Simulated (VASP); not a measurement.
# Cs (Pm-3m) in VASP: a series of runs

Runs on Cs. Level: PBE. Tasks: electric field gradients.

All numbers are computed with VASP 6.6.1; they aren't measurements. Logs are shortened: lines on timing, memory, paths and dates and some standing lists are left out, and cuts for length are marked.

### 1 The crystal as given

It takes space group Pm-3m (No. 221, cubic). Conventional cell: a = 5.021 Å, b = 5.021 Å, c = 5.021 Å, α = 90.00°, β = 90.00°, γ = 90.00°.

This isn't the form of Cs at room conditions, which is bcc.

### 2 Electric field gradients, PBE

INCAR reads:

```
ALGO = Normal
EDIFF = 1E-8
ENCUT = 520
GGA = PE
ISIF = 2
ISMEAR = -1
LASPH = True
LCHARG = False
LEFG = True
LREAL = False
LWAVE = False
NBANDS = 10
NELM = 100
PREC = Accurate
SIGMA = 0.05
```

KPOINTS reads:

```
k-points
0
Gamma
  3 3 3
```

POSCAR reads:

```
Cs
1.0
    5.0212038749      0.0000000000      0.0000000000
    0.0000000000      5.0212038749      0.0000000000
    0.0000000000      0.0000000000      5.0212038749
Cs
1
Direct
    0.0000000000      0.0000000000      0.0000000000
```

Potentials or basis: VASP PAW PBE potentials, release 64 (Cs_sv).

The run is started by

```console
> cat potpaw_PBE.64/Cs_sv/POTCAR > POTCAR
> mpirun -np 1 vasp_std > vasp.out
```

OUTCAR:

```text
EDIFF = 1E-8
   ENCUT = 520
   GGA = PE
   ISIF = 2
   ISMEAR = -1
   LASPH = True
   LREAL = False
   NELM = 100
   PREC = Accurate

 ion  position               nearest neighbor table
   1  0.000  0.000  0.000-

  LATTYP: Found a simple cubic cell.
 ALAT       =     5.0212038749

  Lattice vectors:

 A1 = (   5.0212038749,   0.0000000000,   0.0000000000)
 A2 = (   0.0000000000,   5.0212038749,   0.0000000000)
 A3 = (   0.0000000000,   0.0000000000,   5.0212038749)

Analysis of symmetry for initial positions (statically):
=====================================================================
 Subroutine PRICEL returns:
 Original cell was already a primitive cell.

 Routine SETGRP: Setting up the symmetry group for a
 simple cubic supercell.

 Subroutine GETGRP returns: Found 48 space group operations
 (whereof 48 operations were pure point group operations)
 out of a pool of 48 trial point group operations.

The static configuration has the point symmetry O_h .

Analysis of symmetry for dynamics (positions and initial velocities):
=====================================================================
 Subroutine PRICEL returns:
 Original cell was already a primitive cell.

 Routine SETGRP: Setting up the symmetry group for a
 simple cubic supercell.

 Subroutine GETGRP returns: Found 48 space group operations
 (whereof 48 operations were pure point group operations)
 out of a pool of 48 trial point group operations.

The dynamic configuration has the point symmetry O_h .

 Subroutine INISYM returns: Found 48 space group operations
 (whereof 48 operations are pure point group operations),
 and found     1 'primitive' translations

----------------------------------------------------------------------------------------

                                     Primitive cell

  volume of cell :     126.5970

  direct lattice vectors                    reciprocal lattice vectors
     5.021203875  0.000000000  0.000000000     0.199155427  0.000000000  0.000000000
     0.000000000  5.021203875  0.000000000     0.000000000  0.199155427  0.000000000
     0.000000000  0.000000000  5.021203875     0.000000000  0.000000000  0.199155427

  length of vectors
     5.021203875  5.021203875  5.021203875     0.199155427  0.199155427  0.199155427

  position of ions in fractional coordinates (direct lattice)
     0.000000000  0.000000000  0.000000000

  ion indices of the primitive-cell ions
   primitive index   ion index
                 1           1

----------------------------------------------------------------------------------------

 KPOINTS: k-points

Automatic generation of k-mesh.
 Grid dimensions read from file:
 generate k-points for:    3    3    3

 Generating k-lattice:

  Cartesian coordinates                     Fractional coordinates (reciprocal lattice)
     0.066385142  0.000000000  0.000000000     0.333333333  0.000000000  0.000000000
     0.000000000  0.066385142  0.000000000     0.000000000  0.333333333  0.000000000
     0.000000000  0.000000000  0.066385142     0.000000000  0.000000000  0.333333333

  Length of vectors
     0.066385142  0.066385142  0.066385142

  Shift w.r.t. Gamma in fractional coordinates (k-lattice)
     0.000000000  0.000000000  0.000000000

 Subroutine IBZKPT returns following result:
 ===========================================

 Found      4 irreducible k-points:

 Following reciprocal coordinates:
            Coordinates               Weight
  0.000000  0.000000  0.000000      1.000000
  0.333333  0.000000  0.000000      6.000000
  0.333333  0.333333  0.000000     12.000000
  0.333333  0.333333  0.333333      8.000000
   k-points           NKPTS =      4   k-points in BZ     NKDIM =      4   number of bands    NBANDS=     10
   number of dos      NEDOS =    301   number of ions     NIONS =      1
   total plane-waves  NPLWV =  64000
   dimension x,y,z NGX =    40 NGY =   40 NGZ =   40
   dimension x,y,z NGXF=    80 NGYF=   80 NGZF=   80
   ions per type =               1
   NGX,Y,Z   is equivalent  to a cutoff of  13.24, 13.24, 13.24 a.u.
   NGXF,Y,Z  is equivalent  to a cutoff of  26.49, 26.49, 26.49 a.u.
 SYSTEM =  unknown system
   PREC   = accura    normal or accurate (medium, high low for compatibility)
   ISTART =      0    job   : 0-new  1-cont  2-samecut
   ICHARG =      2    charge: 1-file 2-atom 10-const
   ISPIN  =      1    spin polarized calculation?
   LNONCOLLINEAR =      F non collinear calculations
   LSORBIT =      F    spin-orbit coupling
   LASPH  =      T    aspherical Exc in radial PAW
   ENCUT  =  520.0 eV  38.22 Ry    6.18 a.u.   9.34  9.34  9.34*2*pi/ulx,y,z
   NELM   =    100;   NELMIN=  2; NELMDL= -5     # of ELM steps
   EDIFF  = 0.1E-07   stopping-criterion for ELM
   LREAL  =      F    real-space projection
   EDIFFG = 0.1E-06   stopping-criterion for IOM
   NSW    =      0    number of steps for IOM
   IBRION =     -1    ionic relax: 0-MD 1-quasi-New 2-CG
   NFREE  =      0    steps in history (QN), initial steepest desc. (CG)
   ISIF   =      2    stress and relaxation
   ISYM   =      2    0-nonsym 1-usesym 2-fastsym
   POTIM  = 0.5000    time-step for ionic-motion
   TEBEG  =    0.0;   TEEND  =   0.0 temperature during run
   PSTRESS=    0.0 pullay stress
   NELECT =       9.0000    total number of electrons
   NUPDOWN=      -1.0000    fix difference up-down
   EMIN   =  10.00;   EMAX   =-10.00  energy-range for DOS
   EFERMI =   0.00;   METHOD = LEGACY
   ISMEAR =    -1;   SIGMA  =   0.05  broadening in eV -4-tet -1-fermi 0-gaus
   EFERMI_NEDOS =   21; number of points for ismear=-14 and -15
   IALGO  =     38    algorithm
   IMIX   =      4    mixing-type and parameters
     AMIX     =   0.40;   BMIX     =  1.00
     AMIX_MAG =   1.60;   BMIX_MAG =  1.00
  volume/ion in A,a.u.               =     126.60       854.32
  Fermi-wavevector in a.u.,A,eV,Ry     =   0.678184  1.281583  6.257784  0.459934
  Thomas-Fermi vector in A             =   1.756013
   LORBIT       =      0    0 simple, 1 ext, 2 COOP (PROOUT), +10 PAW based schemes
   GGA     = PE    functional components
   LHFCALC =     F    Hartree Fock is set to
   AEXX    =    0.0000 exact exchange contribution
   IVDW    =     0    specifies the selected vdW correction
   LEPSILON=     F    determine dielectric tensor
   LRPA    =     F    only Hartree local field effects (RPA)
 non-spin polarized calculation
  energy-cutoff  :      520.00
  volume of cell :      126.60
 maximum number of plane-waves:      3431
 NGX is ok and might be reduce to    40
   NGX = 19   NGY = 19   NGZ = 19

 number of electron       8.9999999 magnetization

 Free energy of the ion-electron system (eV)
  ---------------------------------------------------
  ext. energy  EPLUGINS =         0.00000000
  ---------------------------------------------------
  free energy    TOTEN  =        -0.73313088 eV

  energy without entropy =       -0.70246666  energy(sigma->0) =       -0.71779877

 E-fermi :   0.1735     XC(G=0):  -5.1612

 val. band max:        0.1651602185   @ k =   0.3333   0.3333   0.0000
 cond. band min:       0.6860858904   @ k =   0.3333   0.3333   0.3333
 fundamental gap:      0.5209256720
 Fermi energy:         0.1735082518

 k-point     1 :       0.0000    0.0000    0.0000
  band No.  band energies     occupation
      1     -23.8119      2.00000
      2     -10.5440      2.00000
      3     -10.5440      2.00000
      4     -10.5440      2.00000
      5      -1.3326      2.00000
      6       1.6040      0.00000
      7       1.6040      0.00000
      8       4.4661      0.00000
      9       4.4661      0.00000
     10       4.4661      0.00000

 k-point     2 :       0.3333    0.0000    0.0000
  band No.  band energies     occupation
      1     -23.8072      2.00000
      2     -10.6638      2.00000
      3     -10.5337      2.00000
      4     -10.5337      2.00000
      5      -0.5362      2.00000
      6       1.2733      0.00000
      7       1.8950      0.00000
      8       3.2953      0.00000
      9       3.2953      0.00000
     10       4.4100      0.00000

 k-point     3 :       0.3333    0.3333    0.0000
  band No.  band energies     occupation
      1     -23.8025      2.00000
      2     -10.6512      2.00000
      3     -10.6482      2.00000
      4     -10.5237      2.00000
      5       0.1652      1.08329
      6       1.2891      0.00000
      7       2.0723      0.00000
      8       2.5917      0.00000
      9       3.4575      0.00000
     10       3.6372      0.00000

 k-point     4 :       0.3333    0.3333    0.3333
  band No.  band energies     occupation
      1     -23.7979      2.00000
      2     -10.6391      2.00000
      3     -10.6350      2.00000
      4     -10.6350      2.00000
      5       0.6861      0.00007
      6       1.7417      0.00000
      7       1.7417      0.00000
      8       2.6097      0.00000
      9       3.1885      0.00000
     10       3.1885      0.00000

------------------------ aborting loop because EDIFF is reached ----------------------------------------

  FORCE on cell =-STRESS in cart. coord.  units (eV):
  Direction    XX          YY          ZZ          XY          YZ          ZX
  --------------------------------------------------------------------------------------
  -------------------------------------------------------------------------------------
  Total       -0.0214810     -0.0214810     -0.0214810      0.0000000      0.0000000      0.0000000
  in kB       -0.2718573     -0.2718573     -0.2718573      0.0000000      0.0000000      0.0000000
  external PRESSURE =      -0.2718573 kB  Pullay stress =       0.0000000 kB

 VOLUME and BASIS-vectors are now :
 -----------------------------------------------------------------------------
  energy-cutoff  :      520.00
  volume of cell :      126.60
      direct lattice vectors                 reciprocal lattice vectors
     5.021203875  0.000000000  0.000000000     0.199155427  0.000000000  0.000000000
     0.000000000  5.021203875  0.000000000     0.000000000  0.199155427  0.000000000
     0.000000000  0.000000000  5.021203875     0.000000000  0.000000000  0.199155427

 POSITION                                       TOTAL-FORCE (eV/Angst)
 -----------------------------------------------------------------------------------
      0.00000      0.00000      0.00000         0.000000      0.000000      0.000000
 -----------------------------------------------------------------------------------
    total drift:                               -0.000000     -0.000000     -0.000000

  FREE ENERGIE OF THE ION-ELECTRON SYSTEM (eV)
  ---------------------------------------------------
  free  energy   TOTEN  =        -0.7331308785 eV

  energy  without entropy=       -0.7024666649  energy(sigma->0) =       -0.71779877

 Electric field gradients (V/A^2)
---------------------------------------------------------------------
 ion       V_xx      V_yy      V_zz      V_xy      V_xz      V_yz
---------------------------------------------------------------------
   1       0.000    -0.000    -0.000    -0.000    -0.000    -0.000
---------------------------------------------------------------------

 Electric field gradients after diagonalization (V/A^2)
 (convention: |V_zz| > |V_xx| > |V_yy|)
----------------------------------------------------------------------
 ion       V_xx      V_yy      V_zz     asymmetry (V_yy - V_xx)/ V_zz
----------------------------------------------------------------------
   1      -0.000     0.000    -0.000      -0.114
----------------------------------------------------------------------

           NMR quadrupolar parameters

 Cq : quadrupolar parameter    Cq=e*Q*V_zz/h
 eta: asymmetry parameters     (V_yy - V_xx)/ V_zz
 Q  : nuclear electric quadrupole moment in mb (millibarn)
----------------------------------------------------------------------
 ion       Cq(MHz)       eta       Q (mb)
----------------------------------------------------------------------
   1      -0.000      -0.114       1.000
----------------------------------------------------------------------
```

Run time: 7.7 s. Hardware: 1 thread of Intel Xeon Platinum 8488C (Sapphire Rapids), shared host; peak memory 0.22 GiB.

What came out:

| Quantity | Value |
| --- | --- |
| Free energy | -0.7331 eV |
| Pressure | 0.0 GPa |
| Band gap on the k mesh | none (metal or under the smearing width) |

Electric field gradients, principal values (V/Å²):
| atom | Vxx | Vyy | Vzz |
| --- | --- | --- | --- |
| 1 Cs | 0.000 | 0.000 | 0.000 |

Caveat: the k mesh is coarse (spacing up to 0.42 Å⁻¹), so the values aren't converged. Spin-orbit coupling is left out, which matters for the levels of Cs.

### 3 Electric field gradients, PBE (x and y stretched by -1 %, z held, crystal datasets)

INCAR reads:

```
SYSTEM = Cs
PREC = Accurate ; ENCUT = 520
EDIFF = 1E-8 ; ISMEAR = -1
SIGMA = 0.05 ; LREAL = .FALSE.
LASPH = .TRUE. ; NELM = 80
ALGO = Fast ; ISIF = 2
LWAVE = .FALSE. ; LCHARG = .FALSE.
GGA = PE ; LEFG = .TRUE.
NBANDS = 10
```

KPOINTS reads:

```
regular mesh
0
G
  11 11 11
  0 0 0
```

POSCAR reads:

```
Cs
1.0
    4.9709918362      0.0000000000      0.0000000000
    0.0000000000      4.9709918362      0.0000000000
    0.0000000000      0.0000000000      5.0212038749
Cs
1
Direct
    0.0000000000      0.0000000000      0.0000000000
```

Potentials or basis: VASP PAW PBE potentials, release 64 (Cs_sv).

The run is started by

```console
> cat potpaw_PBE.64/Cs_sv/POTCAR > POTCAR
> mpirun -np 1 vasp_std > vasp.out
```

OUTCAR:

```text
SYSTEM = Cs
   PREC = Accurate
   ENCUT = 520
   EDIFF = 1E-8
   ISMEAR = -1
   LREAL = .FALSE.
   LASPH = .TRUE.
   NELM = 80
   ISIF = 2
   GGA = PE

 ion  position               nearest neighbor table
   1  0.000  0.000  0.000-

  LATTYP: Found a simple tetragonal cell.
 ALAT       =     4.9709918362
 C/A-ratio  =     1.0101010101

  Lattice vectors:

 A1 = (   4.9709918362,   0.0000000000,   0.0000000000)
 A2 = (   0.0000000000,   4.9709918362,   0.0000000000)
 A3 = (   0.0000000000,   0.0000000000,   5.0212038749)

Analysis of symmetry for initial positions (statically):
=====================================================================
 Subroutine PRICEL returns:
 Original cell was already a primitive cell.

 Routine SETGRP: Setting up the symmetry group for a
 simple tetragonal supercell.

 Subroutine GETGRP returns: Found 16 space group operations
 (whereof 16 operations were pure point group operations)
 out of a pool of 16 trial point group operations.

The static configuration has the point symmetry D_4h.

Analysis of symmetry for dynamics (positions and initial velocities):
=====================================================================
 Subroutine PRICEL returns:
 Original cell was already a primitive cell.

 Routine SETGRP: Setting up the symmetry group for a
 simple tetragonal supercell.

 Subroutine GETGRP returns: Found 16 space group operations
 (whereof 16 operations were pure point group operations)
 out of a pool of 16 trial point group operations.

The dynamic configuration has the point symmetry D_4h.

 Subroutine INISYM returns: Found 16 space group operations
 (whereof 16 operations are pure point group operations),
 and found     1 'primitive' translations

[... 159 lines left out ...]
      9       4.5777      0.00000
     10       5.2065      0.00000
[... 287 lines left out ...]
 k-point    24 :       0.1818    0.0000    0.0909
  band No.  band energies     occupation
      1     -23.7441      2.00000
      2     -10.5247      2.00000
      3     -10.4878      2.00000
      4     -10.4681      2.00000
      5      -0.9761      2.00000
      6       1.7201      0.00000
      7       1.7687      0.00000
      8       3.5471      0.00000
      9       3.9143      0.00000
     10       4.4368      0.00000

 [... further k-points ...]

------------------------ aborting loop because EDIFF is reached ----------------------------------------

  FORCE on cell =-STRESS in cart. coord.  units (eV):
  Direction    XX          YY          ZZ          XY          YZ          ZX
  --------------------------------------------------------------------------------------
  -------------------------------------------------------------------------------------
  Total        0.0520894      0.0520894      0.0129233      0.0000000      0.0000000     -0.0000000
  in kB        0.6726135      0.6726135      0.1668741      0.0000000      0.0000000     -0.0000000
  external PRESSURE =       0.5040337 kB  Pullay stress =       0.0000000 kB

 VOLUME and BASIS-vectors are now :
 -----------------------------------------------------------------------------
  energy-cutoff  :      520.00
  volume of cell :      124.08
      direct lattice vectors                 reciprocal lattice vectors
     4.970991836  0.000000000  0.000000000     0.201167098  0.000000000  0.000000000
     0.000000000  4.970991836  0.000000000     0.000000000  0.201167098  0.000000000
     0.000000000  0.000000000  5.021203875     0.000000000  0.000000000  0.199155427

 POSITION                                       TOTAL-FORCE (eV/Angst)
 -----------------------------------------------------------------------------------
      0.00000      0.00000      0.00000         0.000000      0.000000      0.000000
 -----------------------------------------------------------------------------------
    total drift:                               -0.000000     -0.000000     -0.000000

  FREE ENERGIE OF THE ION-ELECTRON SYSTEM (eV)
  ---------------------------------------------------
  free  energy   TOTEN  =        -0.7620014678 eV

  energy  without entropy=       -0.7525224010  energy(sigma->0) =       -0.75726193

 Electric field gradients (V/A^2)
---------------------------------------------------------------------
 ion       V_xx      V_yy      V_zz      V_xy      V_xz      V_yz
---------------------------------------------------------------------
   1       0.416     0.416    -0.832     0.000     0.000     0.000
---------------------------------------------------------------------

 Electric field gradients after diagonalization (V/A^2)
 (convention: |V_zz| > |V_xx| > |V_yy|)
----------------------------------------------------------------------
 ion       V_xx      V_yy      V_zz     asymmetry (V_yy - V_xx)/ V_zz
----------------------------------------------------------------------
   1       0.416     0.416    -0.832       0.000
----------------------------------------------------------------------

           NMR quadrupolar parameters

 Cq : quadrupolar parameter    Cq=e*Q*V_zz/h
 eta: asymmetry parameters     (V_yy - V_xx)/ V_zz
 Q  : nuclear electric quadrupole moment in mb (millibarn)
----------------------------------------------------------------------
 ion       Cq(MHz)       eta       Q (mb)
----------------------------------------------------------------------
   1      -0.002       0.000       1.000
----------------------------------------------------------------------
```

It took 2.1 min on 1 thread of Intel Xeon Platinum 8488C (Sapphire Rapids), shared host; peak memory 0.33 GiB.

What came out:

| Property | Result |
| --- | --- |
| Free energy | -0.7620 eV |
| Pressure | 0.1 GPa |
| Band gap on the k mesh | none (metal or under the smearing width) |

Electric field gradients, principal values (V/Å²):
| atom | Vxx | Vyy | Vzz |
| --- | --- | --- | --- |
| 1 Cs | 0.416 | 0.416 | -0.832 |

The run has no spin-orbit coupling, so splittings on Cs are missing.
